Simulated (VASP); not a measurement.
LaP:

```
La P
1.0
    -0.32021    3.17462    3.17462
     3.17462   -0.32021    3.17462
     3.17462    3.17462   -0.32021
La P
1 1
Cartesian
  -0.0697 -0.0697 -0.0697
  1.5770 1.5770 1.5770
```

The cell was built by a generator and needn't be a form met in nature.

The cell isn't the ideal one: epitaxial_111 strain +5.4%.

Base run:

| Property | Result |
| --- | --- |
| Program | VASP 6.6.1 |
| Functional | r2SCAN |
| Potentials or basis | VASP PAW PBE potentials, release 64 (La, P) |
| Cutoff | 520 eV |
| k mesh | 6 × 6 × 6 |
| Occupations | gaussian, width 0.01 eV |
| Spin | no spin polarisation |

Its results: band gap on the k mesh 1.78 eV, direct; pressure -1.6 GPa; largest force 0.004 eV/Å.

Q: The run is repeated on the same cell with these changes: functional from r2SCAN to HSE06; k mesh from 6 × 6 × 6 to 4 × 4 × 4. What comes out?

A: Band gap on the k mesh 2.06 eV, direct; pressure -1.8 GPa; largest force 0.049 eV/Å.

Several settings changed at once, so the effect can't be laid on one alone.

Caveats: the PAW data sets were made with another functional, which shifts forces and pressure a little; spin-orbit coupling is left out, which moves the levels of the heavy elements.

A k mesh can miss the band edges.

Wall time of the runs with 2 atoms in the input: r2SCAN single point, 87 s; HSE06 single point, 8.6 min. They ran on one MPI rank of Intel Xeon 6975P-C (Granite Rapids). Launch command: `mpirun -np 1 vasp_std > vasp.out`. Each time covers all that its run computed. The hosts were shared with other jobs, which can slow a run.
